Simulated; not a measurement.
The calculation used DFT PBE, scalar-relativistic, plane waves, PAW. All cells share a 420 eV cutoff and Γ-centred k meshes spaced at most about 0.3 Å⁻¹ (2π included). No spin polarisation.

All energies are static (0 K, no zero-point motion).

Two forms of Be2CdSe3 were relaxed alike.

A.

Space group P3m1 (No. 156). a = 3.864 Å, b = 3.864 Å, c = 9.770 Å, α = 90.00°, β = 90.00°, γ = 120.00°
| atom | site | symmetry | x | y | z |
| --- | --- | --- | --- | --- | --- |
| Be | 1b | 3m. | 0.3333 | 0.6667 | 0.3515 |
| Be | 1c | 3m. | 0.6667 | 0.3333 | 0.6509 |
| Cd | 1a | 3m. | 0.0000 | 0.0000 | 0.0111 |
| Se | 1c | 3m. | 0.6667 | 0.3333 | 0.8766 |
| Se | 1a | 3m. | 0.0000 | 0.0000 | 0.2804 |
| Se | 1b | 3m. | 0.3333 | 0.6667 | 0.5794 |

B.

Space group P6_3mc (No. 186). a = 3.852 Å, b = 3.852 Å, c = 19.635 Å, α = 90.00°, β = 90.00°, γ = 120.00°
```csv
atom,site,symmetry,x,y,z
Be,2b,3m.,0.3333,0.6667,0.6758
Be,2b,3m.,0.6667,0.3333,0.8257
Cd,2b,3m.,0.6667,0.3333,0.5058
Se,2b,3m.,0.6667,0.3333,0.6397
Se,2b,3m.,0.3333,0.6667,0.7897
Se,2b,3m.,0.3333,0.6667,0.4383
```

**Question.** Which form is favoured at zero pressure, and by what margin per atom?

**Answer.** A is lower, by 5 meV/atom. A has Be and Cd ordered on zinc blende sites, space group P3m1 (No. 156), 21.1 Å³/atom and a gap of 1.44 eV on its mesh; B has Be and Cd ordered on wurtzite sites, space group P6_3mc (No. 186), 21.0 Å³/atom and a gap of 1.40 eV. In A, Be on its first site is surrounded by 4 Se at 2.23–2.34 Å; Cd is surrounded by 4 Se at 2.59–2.63 Å; around Se on its first site lie 1 Be at 2.21 Å and 3 Cd at 2.59 Å; 3 more sites not described. In B, Be on its first site is surrounded by 4 Se at 2.24–2.33 Å; around Cd lie 4 Se at 2.59–2.63 Å; Se on its first site is surrounded by 3 Be at 2.33 Å and 1 Cd at 2.63 Å; 3 more sites not described. Both come from invented guesses. The lowest form computed isn't among them: it has Be and Cd ordered on wurtzite sites, space group Cmc2_1 (No. 36), 20.7 Å³/atom and lies 86 meV/atom below the best shown.

Kohn–Sham gaps at this level usually fall short of measured ones. Cells relaxed within their symmetry can be saddle points. Some types were kept out of the candidates beforehand, so the set may lack a known form.
